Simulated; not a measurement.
Level of theory: DFT PBE, scalar-relativistic, plane waves, PAW. Several structures of Be₃Cl were relaxed, and the powder pattern of one of them was computed from 10° to 70° in 2θ (λ = 1.5406 Å; lines under 1 % are left out).

Cu Kα1 powder pattern (kinematic, no thermal factors).
```csv
2θ (°),relative intensity
18.00,21
28.42,100
30.32,93
36.46,26
37.06,29
41.49,15
49.09,37
51.79,18
52.71,7
55.97,2
57.52,20
57.70,10
58.80,11
62.67,27
63.08,5
66.18,3
```

Question: Which structure gives it?
A.

```
Be Cl
1.0
     4.09174    0.00000    0.00000
     0.00000    3.40755    0.00000
    -0.91884    0.00000    9.55538
Be Cl
6 2
Cartesian
  0.6346 0.8519 9.3708
  2.5383 2.5557 0.1846
  3.6180 0.8519 0.3414
  -0.4451 2.5557 9.2140
  0.5715 2.5557 1.7119
  2.6014 0.8519 7.8434
  2.6377 2.5557 6.5615
  0.5352 0.8519 2.9939
```

B.

```
Be Cl
1.0
     1.85424    1.07055    4.92444
    -1.85424    1.07055    4.92444
     0.00000   -2.14110    4.92444
Be Cl
3 1
Direct
  0.63991 0.63991 0.63991
  0.36009 0.36009 0.36009
  0.00000 0.00000 0.00000
  0.50000 0.50000 0.50000
```

C.

```
Be Cl
1.0
     3.33801    0.00000    0.00000
     0.00000    6.62809    0.00000
     0.00000    0.00000    5.35907
Be Cl
6 2
Direct
  0.50000 0.00000 0.60833
  0.00000 0.50000 0.39167
  0.00000 0.16370 0.43548
  0.00000 0.83630 0.43548
  0.50000 0.66370 0.56452
  0.50000 0.33630 0.56452
  0.00000 0.00000 0.11180
  0.50000 0.50000 0.88820
```

Answer: B. Its strongest line, at 2θ = 28.42°, has d = λ/(2 sin θ) = 3.138 Å and is the (1 0 1) reflection of the conventional R-3m cell with a = 3.708 Å, c = 14.773 Å. The others have their strongest lines at 24.5° (A); 29.9° (C).

The cells needn't be stable.
